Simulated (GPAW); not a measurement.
# AlRu (P4/mmm) in GPAW: single point with PBE

Aim: the single point of AlRu with PBE.

Everything below comes from runs of GPAW 26.7.0. Logs are shortened: lines on timing, memory, paths and dates and some standing lists are left out, and cuts for length are marked. The log counts tension as positive stress, the text compression.

## (1) The crystal as given

Symmetry: P4/mmm, No. 123, tetragonal system. The conventional cell has a = 2.851 Å, b = 2.851 Å, c = 3.866 Å, α = 90.00°, β = 90.00°, γ = 90.00°. Al (site symmetry 4/mmm) is surrounded by 8 Ru at 2.79 Å and 4 Al at 2.85 Å. Ru (site symmetry 4/mmm) has 8 Al at 2.79 Å and 4 Ru at 2.85 Å as nearest neighbours.

The cell was built by a generator and needn't be a form met in nature.

## (2) Single point, PBE

run.py

```python
from ase import Atoms
from ase.dft.bandgap import bandgap
from ase.io import write
from ase.units import GPa
from gpaw import GPAW, PW

atoms = Atoms(['Al', 'Ru'],
              cell=[[2.85071093, 0.0, 0.0],
                    [0.0, 2.85071093, 0.0],
                    [0.0, 0.0, 3.86602858]],
              scaled_positions=[[0.5, 0.5, 0.5],
                                [0.0, 0.0, 0.0]],
              pbc=True)

calc = GPAW(mode=PW(450),
            xc='PBE',
            kpts={'size': (8, 8, 6), 'gamma': True},
            occupations={'name': 'fermi-dirac', 'width': 0.05},
            nbands=20,
            maxiter=120,
            txt='gpaw.txt')
atoms.calc = calc
energy = atoms.get_potential_energy()
forces = atoms.get_forces()
stress = atoms.get_stress()
calc.write('gs.gpw')
write('result.traj', atoms)
print(f'Energy: {energy:.6f} eV')
print('Forces (eV/A):')
print(forces.round(4))
print('Stress (GPa):', (stress / GPa).round(3))
print('Fermi level:', round(calc.get_fermi_level(), 4), 'eV')
print(f'Gap: {bandgap(calc)[0]:.4f} eV, direct: {bandgap(calc, direct=True)[0]:.4f} eV')
```

Potentials or basis: GPAW PAW data sets (gpaw-data 1.2.1), pw.

Launch:

```
OMP_NUM_THREADS=1 python run.py
```

gpaw.txt:

```text
__  _  _
 | _ |_)|_||  |
 |__||  | ||/\| - 26.7.0

Input parameters:
  mode=PW(ecut=450.00000000000006),
  kpts=MonkhorstPack(size=(8, 8, 6), gamma=True),
  maxiter=120,
  nbands=20,
  occupations=Occupations(name='fermi-dirac', width=0.05),
  xc=XC(name='PBE')

Diagonalizing LCAO Hamiltonian
Converting LCAO to pw mode
   .------.
  /|      |
 * |      |
 | | Al   |
 | |      |
 | .------.
 |/      /
 Ru-----*

Atoms  # Å, Bohr magnetons
|   | symbol |        x |        y |        z |    initial magnetic moments |
|---|--------|----------|----------|----------|-----------------------------|
| 0 |     Al | 1.425355 | 1.425355 | 1.933014 | ( 0.0000,  0.0000,  0.0000) |
| 1 |     Ru | 0.000000 | 0.000000 | 0.000000 | ( 0.0000,  0.0000,  0.0000) |

Unit cell  # Å
| periodic |        x |        y |        z |  lengths |    angles |
|----------|----------|----------|----------|----------|-----------|
|      yes | 2.850711 | 0.000000 | 0.000000 | 2.850711 | 90.000000 |
|      yes | 0.000000 | 2.850711 | 0.000000 | 2.850711 | 90.000000 |
|      yes | 0.000000 | 0.000000 | 3.866029 | 3.866029 | 90.000000 |

Number of symmetries: 16
Symmetry operations  # r_c * U_cc + t_c -> r_c
|    | kind |            matrix            |
|----|------|------------------------------|
|  0 |  E   |  1, 0, 0,  0, 1, 0,  0, 0, 1 |
|  1 |  σ   |  1, 0, 0,  0, 1, 0,  0, 0,-1 |
|  2 |  σ   |  1, 0, 0,  0,-1, 0,  0, 0, 1 |
|  3 |  C2  |  1, 0, 0,  0,-1, 0,  0, 0,-1 |
|  4 |  σ   |  0, 1, 0,  1, 0, 0,  0, 0, 1 |
|  5 |  C2  |  0, 1, 0,  1, 0, 0,  0, 0,-1 |
|  6 |  C4  |  0, 1, 0, -1, 0, 0,  0, 0, 1 |
|  7 |  S4  |  0, 1, 0, -1, 0, 0,  0, 0,-1 |
|  8 |  C4  |  0,-1, 0,  1, 0, 0,  0, 0, 1 |
|  9 |  S4  |  0,-1, 0,  1, 0, 0,  0, 0,-1 |
| 10 |  σ   |  0,-1, 0, -1, 0, 0,  0, 0, 1 |
| 11 |  C2  |  0,-1, 0, -1, 0, 0,  0, 0,-1 |
| 12 |  σ   | -1, 0, 0,  0, 1, 0,  0, 0, 1 |
| 13 |  C2  | -1, 0, 0,  0, 1, 0,  0, 0,-1 |
| 14 |  C2  | -1, 0, 0,  0,-1, 0,  0, 0, 1 |
| 15 |  i   | -1, 0, 0,  0,-1, 0,  0, 0,-1 |

BZ-sampling:
  Number of BZ points: 384
  Number of IBZ points: 60

  Monkhorst-Pack size: [8, 8, 6]
  Monkhorst-Pack shift: [0.0625, 0.0625, 0.08333333333333333]

K-points  # in reciprocal-cell coordinates
|     |                                coordinates |     weight |
|-----|--------------------------------------------|------------|
|   0 | (  0.00000000,   0.00000000,   0.00000000) | 0.00260417 |
|   1 | (  0.00000000,   0.00000000,   0.16666667) | 0.00520833 |
|   2 | (  0.00000000,   0.00000000,   0.33333333) | 0.00520833 |
|   3 | (  0.00000000,   0.00000000,   0.50000000) | 0.00260417 |
|   4 | (  0.12500000,   0.00000000,   0.00000000) | 0.01041667 |
|   5 | (  0.12500000,   0.00000000,   0.16666667) | 0.02083333 |
|   6 | (  0.12500000,   0.00000000,   0.33333333) | 0.02083333 |
|   7 | (  0.12500000,   0.00000000,   0.50000000) | 0.01041667 |
|   8 | (  0.12500000,   0.12500000,   0.00000000) | 0.01041667 |
|   9 | (  0.12500000,   0.12500000,   0.16666667) | 0.02083333 |
| ... |                                            |            |
|  59 | (  0.50000000,   0.50000000,   0.50000000) | 0.00260417 |

Plane wave coefficients: 696
Cutoff: 450.00000000000006 eV

Spin-components: 1 (collinear spins)
Bands:           20
Projectors:      11
Spin-degeneracy: 2
Datatype:        complex128

Parallelization:
  kpt:    1
  domain: 1
  band:   1

Density:
  Valence electrons: 19.0
  Components: 1
  Grid points: [14 14 20]
  Charge: 0.0  # |e|

Potential:
  Grid points: [14 14 20]

species:
  Al:
    name:    Aluminium
    Z:       13.0
    valence: 3
    core:    10
    charge:  0.0  # [|e|]
    compensation charges:
      type: gauss
      rc: 0.34  # [Å]
      lmax: 2
    cutoffs:
      filter: 1.91  # [Å]
      core: 2.36  # [Å]
    projectors
    | kind |    occ | energy [eV] | rcut [Å] |
    |------|--------|-------------|----------|
    |   3s |  2.000 |      -7.753 |    1.085 |
    |   3p |  1.000 |      -2.712 |    1.085 |
    |    s |        |      19.459 |    1.085 |
    |    p |        |      24.499 |    1.085 |
    |    d |        |       0.000 |    1.085 |

    Using partial waves for Al as LCAO basis

  Ru:
    name:    Ruthenium
    Z:       44.0
    valence: 16
    core:    28
    charge:  0.0  # [|e|]
    compensation charges:
      type: gauss
      rc: 0.39  # [Å]
      lmax: 2
    cutoffs:
      filter: 2.16  # [Å]
      core: 1.30  # [Å]
    projectors
    | kind |    occ | energy [eV] | rcut [Å] |
    |------|--------|-------------|----------|
    |   4s |  2.000 |     -76.316 |    1.281 |
    |   5s |  1.000 |      -4.236 |    1.281 |
    |   4p |  6.000 |     -46.423 |    1.286 |
    |   5p |  0.000 |      -0.913 |    1.286 |
    |   4d |  7.000 |      -5.203 |    1.254 |
    |    d |        |      22.008 |    1.254 |

    Using partial waves for Ru as LCAO basis

Reference energy: -129848.548248  # eV

eigensolver:
  PPCG
  Converge bands: occupied
  niter=2

density mixing:
  MSR1-Mixer
  Pratt-step length: 0.05
  Maximum mixing coefficient: 0.75
  Old densities: 10
  SVD Regularization: 0.005
  Good broyden scale: 1.0
  Trust region scale: 1.0
  Backstep threshold: 4.0
  History deletion threshold: 6.0
  Fourier metric: weight=20.0, sigma=0.015

occupation numbers:
  Fermi-Dirac:
    width: 0.0500  # eV

poisson solver:
  ecut: 3600.0000000000005  # eV

xc functional:
  name: PBE with 2 nearest neighbor stencil

convergence criteria:
- Maximum [total energy] change in last 3 cyles: 0.0005 eV / valence electron
- Maximum integral of absolute [dens]ity change: 0.0001 electrons / valence electron
- Maximum integral of absolute [eigenst]ate change: 4e-08 eV^2 / valence electron
maximum number of iterations: 120

SCF iterations
|iter     | |      energy | eigst |  dens |
|---------|-|-------------|-------|-------|
|iter:   1| |  -14.443960 | +0.20 |       |
|iter:   2| |  -14.155486 | -2.60 | -1.01 |
|iter:   3| |  -13.681686 | -1.86 | -1.09 |
|iter:   4| |  -13.661681 | -3.40 | -1.63 |
|iter:   5| |  -13.655953 | -3.40 | -1.80 |
|iter:   6| |  -13.656052c| -4.54 | -2.48 |
|iter:   7| |  -13.656105c| -5.46 | -3.06 |
|iter:   8| |  -13.656104c| -7.16 | -3.87 |
|iter:   9| |  -13.656104c| -7.59c| -4.50c|

Converged in 9 steps
Energy contributions relative to reference atoms: (reference = -129848.548248)

Energy contributions:
  Kinetic:          -9.142522
  Coulomb:           6.078362
  Zero:             -0.225597
  External:          0.000000
  Xc:              -10.354836
  Entropy:          -0.023022
  Spinorbit:         0.000000
  ----------------------------
  Free energy:     -13.667615
  Extrapolated:    -13.656104

dipole moment: (-9.889105, -9.889105, -13.411237)  # |e|*Ang

Fermi level: 8.750
Eigenvalues  # (at kpt = [0.000, 0.000, 0.000])
| band index |      eig [eV] | occ [0-2] |
|------------|---------------|-----------|
|          0 |       -63.248 |     2.000 |
|          1 |       -33.246 |     2.000 |
|          2 |       -33.149 |     2.000 |
|          3 |       -33.149 |     2.000 |
|          4 |        -0.432 |     2.000 |
|          5 |         5.361 |     2.000 |
[... 9 lines left out ...]
|         15 |        22.969 |     0.000 |
|         16 |        25.311 |     0.000 |
|        ... |               |           |
|         19 |        28.624 |     0.000 |

No gap
No difference between direct/indirect transitions

Forces  # eV/Ang
|        x |        y |       z |
|----------|----------|---------|
| -0.00000 | -0.00000 | 0.00000 |  # Al   0
|  0.00000 |  0.00000 | 0.00000 |  # Ru   1

Stress tensor  # eV/Ang^3
|        x |        y |        z |
|----------|----------|----------|
| 0.085634 | 0.000000 | 0.000000 |
| 0.000000 | 0.085634 | 0.000000 |
| 0.000000 | 0.000000 | 0.158678 |

# Writing to gs.gpw (mode='')
```

Wall time 11 s (1 thread of Arm Neoverse V2, shared host); peak memory 0.14 GiB.

Results:

| Property | Result |
| --- | --- |
| Free energy | -13.6676 eV |
| Pressure | -17.6 GPa |
| Band gap on the k mesh | none (metal or under the smearing width) |

Levels at points of the mesh, in eV from the Fermi level:
| k point | band 6 | band 7 | band 8 | band 9 | band 10 | band 11 | band 12 | band 13 | band 14 | band 15 |
| --- | --- | --- | --- | --- | --- | --- | --- | --- | --- | --- |
| (0.00, 0.00, 0.00) | -3.39 | -3.21 | -0.10 | -0.10 | 0.54 | 0.88 | 6.72 | 8.05 | 8.05 | 9.42 |
| (0.00, 0.00, 0.50) | -5.70 | -3.05 | -1.01 | -0.48 | -0.48 | 0.91 | 7.86 | 10.33 | 11.19 | 11.19 |
| (0.50, 0.00, 0.00) | -4.59 | -3.18 | -2.45 | -0.73 | 0.24 | 2.77 | 5.94 | 5.96 | 8.73 | 11.62 |
| (0.50, 0.00, 0.50) | -2.98 | -2.63 | -1.03 | -0.67 | -0.29 | -0.05 | 3.22 | 4.53 | 11.90 | 13.17 |
| (0.50, 0.50, 0.00) | -2.18 | -2.18 | -1.97 | -0.52 | -0.52 | 2.07 | 4.74 | 5.98 | 6.49 | 10.94 |
| (0.50, 0.50, 0.50) | -3.74 | -3.74 | 0.19 | 1.83 | 2.07 | 3.02 | 4.23 | 4.23 | 5.05 | 5.05 |

Caveat: the cutoff is short for stress and forces, so pressures can be off by a GPa or more; so large a pressure means that the cell lies far from this level's equilibrium, or that cutoff or potentials fall short.
